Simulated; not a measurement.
**Band structure of LuSb**

```
Lu Sb
1.0
     0.00000    3.04640    3.04640
     3.04640    0.00000    3.04640
     3.04640    3.04640    0.00000
Lu Sb
1 1
Direct
  0.00000 0.00000 0.00000
  0.50000 0.50000 0.50000
```

Atoms are numbered in the order listed.

The structure comes from a relaxation in the same program, started in the rocksalt type, and has space group Fm-3m. Whether it is a known phase or the ground state wasn't checked.

Level of theory: DFT, PBE, all-electron LAPW, Dirac equation with spin-orbit coupling.

Sampling and basis: a Γ-centred 9×9×9 k mesh, Fermi–Dirac smearing of 0.05 eV, basis error target 0.5 meV/atom, no spin polarisation.

Points in fractions of the reciprocal vectors of this cell: Γ (0, 0, 0), X (0.5, 0, 0.5), U (0.625, 0.25, 0.625), K (0.375, 0.375, 0.75), L (0.5, 0.5, 0.5), W (0.5, 0.25, 0.75). The path joins them by straight lines in the order Γ–X–U–K–Γ–L–W–X; legs that retrace an earlier one aren't tabulated. Energies are in eV from the Fermi level.

Problem. Is there a gap?

Solution. none: bands cross the Fermi level, a metal.

Problem. List the levels between -5 and 3 eV at the symmetry points.

Solution. 
Γ: -4.72 (×2), -4.68 (×6), 0.09 (×2), 1.03 (×4), 1.08 (×4), 1.27 (×2), 1.88 (×4)
X: -4.71 (×2), -4.68 (×2), -4.68 (×4), -3.41 (×2), -1.32 (×2), -0.70 (×2), -0.53 (×2), 1.53 (×2), 2.78 (×2)
U: -4.70 (×2), -4.68 (×4), -4.67 (×2), -3.25 (×2), -3.13 (×2), -1.51 (×2), 0.82 (×2)
K: -4.70 (×2), -4.68 (×4), -4.67 (×2), -3.25 (×2), -3.13 (×2), -1.51 (×2), 0.82 (×2)
L: -4.94 (×2), -4.68 (×2), -4.68 (×2), -4.67 (×2), -4.66 (×2), -2.03 (×2), -1.79 (×2), 2.94 (×2)
W: -4.70 (×2), -4.68 (×4), -4.67 (×2), -2.95 (×2), -2.84 (×2), -2.62 (×2), 2.15 (×2), 2.48 (×2), 2.52 (×2)

The run behind this (2 atoms in its input) took 5.4 min of wall time on one thread (processor not recorded). The program was a development build.
